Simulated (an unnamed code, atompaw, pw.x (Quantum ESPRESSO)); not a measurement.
Br (Z = 35): does the PAW (atompaw) potential hold in the solid?

```
Element                 : bromine (Br)
Generator               : atompaw 4.2.0.5
Type                    : PAW
Functional              : LDA (PW92)
Relativity              : scalar-relativistic
Frozen core             : [Ar] 3d10
Valence charge          : 7
Reference configuration : 4s2 4p5
Partial waves           : 4s (bound): rc 1.95 bohr; 4s channel at -0.7 Ry: rc 1.95 bohr; 4p (bound): rc 1.95 bohr; 4p channel at 0.55 Ry: rc 1.95 bohr; 4d channel at -0.1 Ry: rc 1.95 bohr; 4d channel at 0.5 Ry: rc 1.95 bohr
Local potential         : ultrasoft scheme with l = 3 at 0 Ry, radius 1.65 bohr
Core correction         : smooth core density matched at 1.10 bohr
Augmentation charge     : sinc compensation charge, radius 1.70 bohr; PAW radius 1.95 bohr; waves and projectors: custom polynom2 7 10 vanderbiltortho
```

Atomic tests: cutoffs needed: 12 Ry and 15 Ry (the cutoffs (Ry, on a coarse ladder) from which the occupation-weighted sum of valence levels, in a spherical-Bessel basis at the reference potential, stays within 10 and 1 mRy of its value at 400 Ry); ghost test: no extra level below or beside the all-electron valence levels (s, p, d, f tested) (spherical-Bessel basis up to 400 Ry, 20 bohr box); lowest eigenvalue of the overlap operator: 0.06 (s channel).

Crystal test: bcc Br in pw.x 7.5, no spin, 13³ k-points, Fermi–Dirac smearing 0.01 Ry, cutoffs 40/400 Ry. The reference is all-electron LAPW (unnamed code) with the same functional, mesh and smearing; V0 and B0 come from Birch–Murnaghan fits to the pressures at five volumes. Errors are pseudo minus all-electron; Δ is the rms difference of the E(V) curves that follow from these fits, minima aligned, over ±6 % about the mean V0. Mesh and smearing are coarse, so the numbers serve the comparison and aren't converged zero-temperature values; the lattice is a test structure that the element need not adopt.

All-electron: a0 = 3.605 Å (V0 = 23.43 Å³/atom), B0 = 45.9 GPa.

Problem. How far does the potential miss the all-electron equation of state?

Solution. mean pressure error (GPa): -0.02; a0 (Å): 3.605; a0 error (%): -0.01; B0 error (%): +0.1; Δ (meV/atom): 0.1.

```csv
V (Å³/atom),P all-electron (GPa),P pseudo (GPa)
22.430,2.24,2.22
23.020,0.85,0.83
23.610,-0.34,-0.36
24.200,-1.36,-1.38
24.791,-2.23,-2.25
```

Problem. At the middle volume, how do free energy and pressure move when the wave cutoff is lowered (ecutrho held at 400 Ry)?

Solution.

```csv
cutoff (Ry),shift of F (meV/atom),shift of P (GPa)
18,+2.6,-0.09
24,+0.6,-0.00
32,+0.1,+0.00
```

The run at the middle volume (84 k-points, 6 iterations) took about 9.9 s on one core of a shared host (Intel(R) Xeon(R) Platinum 8375C CPU @ 2.90GHz, 128 threads, 992 GiB, load 74).
